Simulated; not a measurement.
A single layer of LaSI after relaxation:

```yaml
crystal:
  lattice:
    - [4.42835, 0.00000, 0.00000]
    - [-2.21417, 3.83506, 0.00000]
    - [0.00000, 0.00000, 32.00000]
  periodic: [true, true, false]
  atoms:
    - { symbol: La, position: [0.00000, 0.00000, 0.51094] }
    - { symbol: S, position: [0.33333, 0.66667, 0.54451] }
    - { symbol: I, position: [0.66667, 0.33333, 0.44455] }
```

Computed with DFT PBE+D3(BJ), scalar-relativistic, plane waves, PAW. Cutoff 420 eV; k points 6×6×1 on the computed 3-atom cell (Γ-centred); Gaussian smearing, width 0.02 eV; no spin polarisation. No periodic images along c.

For the sheet, the band gap on the sampled k points is 3.33 eV, the least direct gap is 3.46 eV and the ionisation potential from the Kohn-Sham band edge is 6.80 eV (top face), 6.60 eV (bottom face). The electron affinity from the Kohn-Sham band edge is 3.47 eV (top face), 3.27 eV (bottom face) and the bader charges (e) is La1 1.82, S2 -1.19, I3 -0.63.

Path Γ–M–K–Γ, 16 steps a segment, one row in 2; levels in eV from the Fermi level, bands counted among those of the PAW valence electrons:

```tsv
k (1/Å)	point	band 15	band 16	band 17	band 18	band 19	band 20
0.000	Γ	-1.99	-1.67	-1.67	1.90	2.08	2.08
0.102		-1.97	-1.76	-1.69	1.85	2.08	2.09
0.205		-2.03	-1.88	-1.75	1.78	2.06	2.08
0.307		-2.28	-1.83	-1.82	1.72	2.04	2.06
0.410		-2.35	-1.91	-1.78	1.68	2.03	2.04
0.512		-2.27	-1.95	-1.80	1.67	2.02	2.04
0.614		-2.22	-1.95	-1.83	1.67	2.01	2.03
0.717		-2.27	-1.93	-1.82	1.69	2.00	2.02
0.819	M	-2.32	-1.92	-1.80	1.69	2.00	2.02
0.878		-2.31	-1.95	-1.79	1.70	1.99	2.02
0.937		-2.30	-2.01	-1.77	1.72	1.98	2.03
0.997		-2.32	-2.04	-1.77	1.74	1.96	2.04
1.056		-2.38	-2.05	-1.78	1.75	1.95	2.05
1.115		-2.41	-2.04	-1.79	1.75	1.95	2.06
1.174		-2.41	-2.05	-1.80	1.74	1.95	2.07
1.233		-2.39	-2.07	-1.82	1.73	1.95	2.08
1.292	K	-2.38	-2.08	-1.82	1.72	1.95	2.08
1.410		-2.43	-2.04	-1.80	1.74	1.95	2.07
1.529		-2.50	-1.97	-1.79	1.75	1.95	2.07
1.647		-2.53	-1.94	-1.80	1.75	1.95	2.07
1.765		-2.38	-2.00	-1.77	1.74	1.97	2.07
1.883		-2.30	-1.97	-1.76	1.73	2.00	2.08
2.002		-2.08	-1.90	-1.76	1.76	2.05	2.08
2.120		-1.96	-1.79	-1.70	1.84	2.07	2.09
2.238	Γ	-1.99	-1.67	-1.67	1.90	2.08	2.08
```

Spin-orbit coupling is left out, which matters for the bands of heavy elements. Empty f levels come out too low without a Hubbard U and can form the conduction band's edge or flat bands above it. The sheet is a generated trial structure of the 1T type, which may not exist.

The PBE+D3(BJ) single point behind this (3 atoms in its input) took 43 s (wall time) on 2 threads of Arm Neoverse V1, with a peak memory of 0.77 GiB. Launch command: `dft run input.yaml --threads 2 --pin off --max-ram 4096MiB --backend cpu --events-out ev --progress --plain --runs-dir out`. The host was shared, and the program was a development build.
